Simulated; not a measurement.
CoN, settings compared

Run with:

```bash
dft run input.yaml --threads 1 --pin off --max-ram 2560MiB --backend cpu --events-out ev --progress --plain --runs-dir out
```

input.yaml:

```yaml
crystal:
  lattice:
    - [0.0, 2.243183, 2.243183]
    - [2.243183, 0.0, 2.243183]
    - [2.243183, 2.243183, 0.0]
  atoms:
    - { symbol: Co, position: [0.0, 0.0, 0.0] }
    - { symbol: "N", position: [0.25, 0.25, 0.25] }
  symmetry: { tolerance: 0.0003 }
kpoints:
  mp_grid: { grid: [7, 7, 7], shift: [0, 0, 0] }
magnetization:
  spin_polarized: false
scf:
  occupations: { method: fermi_dirac }
hamiltonian:
  pseudopotentials: { kind: paw }
  xc: pbe
basis:
  ecutwfc: 420
output:
  forces: true
  stress: true
  eigenvalues: true
```

Origin of the cell: a known structure type with other elements, at an estimated volume, so it need not be a known compound.

The smearing width isn't typed, so it takes its default of 0.1 eV.

Output of this run (shortened):

```
Pseudopotentials: kind: paw
Pseudopotential: Co, paw, valence charge 17, recommended cutoff 420 eV (normal), Co.paw
Pseudopotential: N, paw, valence charge 5, recommended cutoff 420 eV (normal), N.paw
Functional definition: PBE
  exchange = pbe_x(kappa = kappa, mu = beta*pi^2/3)
  correlation = pbe_c(beta = beta)
Crystal: 2 atoms, lattice volume = 22.575 Å³
Basis set: ecut = 420 eV, 459 PW (Γ), exchange–correlation on 48×48×48 points (8 copies of the dense FFT grid, shifted against one another)
Bands: 15, of which v1, the nominal top of the filled ones, is band 11 counted from 1 (10 counted from 0)
Symmetry: 24 space group operations
Space group: F-43m (ITA 216), of the structure as read, at distance tolerance 8.5e-4 Å
k-points: 20 of 343 (time reversal used)
[… 4 lines left out …]
Initial density: superposition of atomic densities (neutral atoms: chi_scale 0, normalization atom), corrected by the library's trained network
Functional: x = pbe(κ = 0.804, μ = 0.219515), c = pbe(β = 0.066725)
SCF iter   1: F=—  HF=-5509.613665 eV  Δρ=5.78e-3  dr2=2.56e-3
SCF iter   2: F=—  HF=-5509.614360 eV  Δρ=3.27e-3  dr2=1.33e-3
SCF iter   3: F=—  HF=-5509.614289 eV  Δρ=1.83e-3  dr2=3.77e-4
SCF iter   4: F=—  HF=-5509.614206 eV  Δρ=3.25e-4  dr2=1.23e-5
SCF iter   5: F=—  HF=-5509.614188 eV  Δρ=7.07e-5  dr2=5.92e-7
SCF iter   6: F=—  HF=-5509.614188 eV  Δρ=3.26e-5  dr2=1.47e-7
SCF iter   7: F=-5509.614188 eV  HF=-5509.614188 eV  Δρ=6.72e-6  dr2=6.48e-9
SCF 1 converged in 7 iterations: F = -5509.614188 eV  dr2 = 6.48e-9
SCF converged after 7 iterations
Free energy (F): -5509.614188 eV
Harris-Foulkes:  -5509.614188 eV  (|F-HF|=5.53e-9)
Internal energy: -5509.554898 eV  (E = F + TS)
E sigma→0 (E₀):  -5509.584543 eV
Entropy (-TS):   -0.059290 eV (-29.645 meV/atom)
Fermi energy:    11.086105 eV
--- Per-component energies (eV) ---
  E_band       = -364.019967
  E_kinetic    = 574.017470
  E_local      = -3740.072597  (includes V_loc(G=0)·N_el)
  E_nonlocal   = 499.860678
  E_hartree    = 1541.338464
  E_xc         = -215.696520
  E_vxc        = -277.008717  (∫ρ·V_xc dr)
  E_paw        = -1639.840629  (= ΣΔE_a)
  E_vpaw       = -503.488198  (= ΣTr[D̂ρ^β])
  E_aug_tail   = 0.000244  (compensation charges beyond the density's cutoff)
  E_ewald      = -2529.162009
  E_smearing   = -0.059290  (= −TS)
  Σ components = -5509.614188   (vs F -5509.614188, Δ=0.00e0)
--- Forces (eV/Å), atoms counted from 1 ---
  atom   1  Co    -0.000000     0.000000    -0.000000
  atom   2  N      0.000000     0.000000     0.000000
  max |Σ_I F_I| component: 1.06e-16 eV/Å
--- Stress (GPa, compression-positive) ---
      -28.043829       0.000000       0.000000
        0.000000     -28.043829      -0.000000
        0.000000      -0.000000     -28.043829
  P = ⅓ Tr σ = -28.0438 GPa (-280.438 kbar)
```

The same input was run again with these changes:

1. `hamiltonian.dispersion` default → d3bj; `basis.ecutwfc` 420 → "33.1 Ry"; `scf.occupations.width` default → 0.005
2. `accuracy` default → medium
3. `hamiltonian.xc` pbe → revpbe; `scf.occupations.method` fermi_dirac → cold; `scf.occupations.width` default → 0.005; `scf.initial_density.chi_scale` default → 0.0
4. `hamiltonian.pseudopotentials` { kind: paw } → { kind: paw, source: jth }; `hamiltonian.xc` pbe → revpbe

```json
{"run": "base", "end": "converged", "SCF iterations": "7", "P (GPa)": "-28.04", "max force component (eV/Å)": "0.000", "moment (μB)": "–", "ΔE(σ→0) (meV/atom)": "0"}
{"run": "1", "end": "converged", "SCF iterations": "7", "P (GPa)": "-32.00", "max force component (eV/Å)": "0.000", "moment (μB)": "–", "ΔE(σ→0) (meV/atom)": "–"}
{"run": "2", "end": "converged", "SCF iterations": "7", "P (GPa)": "-28.04", "max force component (eV/Å)": "0.000", "moment (μB)": "–", "ΔE(σ→0) (meV/atom)": "0.00"}
{"run": "3", "end": "converged", "SCF iterations": "8", "P (GPa)": "-25.09", "max force component (eV/Å)": "0.000", "moment (μB)": "–", "ΔE(σ→0) (meV/atom)": "–"}
{"run": "4", "end": "converged", "SCF iterations": "8", "P (GPa)": "-24.82", "max force component (eV/Å)": "0.000", "moment (μB)": "–", "ΔE(σ→0) (meV/atom)": "–"}
```

Energies are compared only where functional, datasets, charge and starting cell are the same.

Caveats of the base run: no spin polarisation, so a magnetic state may lie lower; the given cell is far from equilibrium, with atoms too close or a volume far off; the k mesh is coarse if the cell is a metal.

Run 3: forces of this functional can be a tenth off on datasets made under PBE.
Run 4: forces of this functional can be a tenth off on datasets made under PBE; the cutoff lies below the datasets' advice.

Time of the base run: 1.2 s of wall time on 1 CPU thread(s) of a shared host, from the program's own first density.
